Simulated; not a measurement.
Low-index surfaces of LaS, space group Fm-3m (No. 225). Relaxed bulk:

```cif
data_structure
_symmetry_space_group_name_H-M 'P 1'
_symmetry_Int_Tables_number 1
_cell_length_a 4.1594
_cell_length_b 4.1594
_cell_length_c 4.1594
_cell_angle_alpha 60.000
_cell_angle_beta 60.000
_cell_angle_gamma 60.000
_cell_volume 50.88
loop_
_atom_site_label
_atom_site_type_symbol
_atom_site_fract_x
_atom_site_fract_y
_atom_site_fract_z
_atom_site_occupancy
La1 La 0.50000 0.50000 0.50000 1
S1 S 0.00000 0.00000 0.00000 1
```

Miller indices refer to the conventional cell, a = 5.882 Å, b = 5.882 Å, c = 5.882 Å, α = 90.00°, β = 90.00°, γ = 90.00°.

Computed with DFT PBE, scalar-relativistic, plane waves, PAW. Cutoff 420 eV, Γ-centred meshes, Gaussian smearing of 0.10 eV, no spin polarisation.

All atoms of each slab relax at the bulk's in-plane cell, with a dipole correction; γ is the mean of a slab's two faces. Bonds are neighbours within 10 % of the shortest distances in the bulk.

(1) Order these faces by relaxed surface energy, lowest first.
A. (111), ending in S and La (6 planes)
B. (100), ending in LaS (4 planes)

(2) What are the details?

Faces whose slabs rebuild by over 0.8 Å, distort in their middle or lose their symmetry through the k mesh, and polar cuts of insulators, are left out. Of the terminations computed for a plane the cheapest is shown.

The slabs are thin, so differences under about 0.05 J/m² aren't settled, and faces are 1×1 cells, without the reconstructions that some real ones have. Spin-orbit coupling is left out, which matters for the bands of heavy elements. Spin polarisation was left out, and a magnetic state may lie lower. The electron density reaches far into the vacuum, where a semilocal potential decays too fast, so work functions are less certain.

Results:

(1) B (0.57 J/m²), A (1.21 J/m²).

(2) 
```
                     face  planes  thickness (Å)  area (Å²)  cut bonds per Å²  γ as cut (J/m²)  γ relaxed (J/m²)
     (100), ending in LaS       4            8.8      17.30             0.116             0.69              0.57
(111), ending in S and La       6            8.5      14.98             0.200             1.55              1.21
```

The order follows the density of bonds that each cut crosses: the fewer, the cheaper the face.

The (100) face is clearly the cheaper, at 0.57 against 1.21 J/m², as expected for a rock-salt crystal. On (100) each surface atom loses one of its six neighbours and cations and anions share the plane, whereas on (111) each loses three and the planes hold only one element. The energy rises more steeply than the density of cut bonds, so bond counting gives the order but not the size of the gap. The extra cost probably reflects the polar stacking of (111). LaS can sustain such a cut because trivalent La leaves one electron per formula unit in a mainly La 5d conduction band, and these carriers screen the field between the unlike faces. Relaxation lowers (111) more, but far too little to reverse the order.

With these two energies alone, the equilibrium crystal would be a cube, since (111) is too costly to truncate its corners. The S and La ends of (111) may differ considerably in energy, and their balance would shift with the sulphur chemical potential.

Wall times, where recorded: PBE single point (4 runs, 2 to 8 atoms), 4.1 to 22 s each; PBE cell relaxation (2 runs, 2 atoms), 8.5 to 8.6 s each; PBE relaxation (2 runs, 6 to 8 atoms), 51 to 79 s each. They ran on 2 threads of Arm Neoverse V1. Launch command: `dft run input.yaml --threads 2 --pin off --max-ram 5632MiB --backend cpu --events-out ev --progress --plain --runs-dir out`. The times give a sense of scale, and aren't a controlled comparison. The hosts were shared with other jobs. The program was a development build.
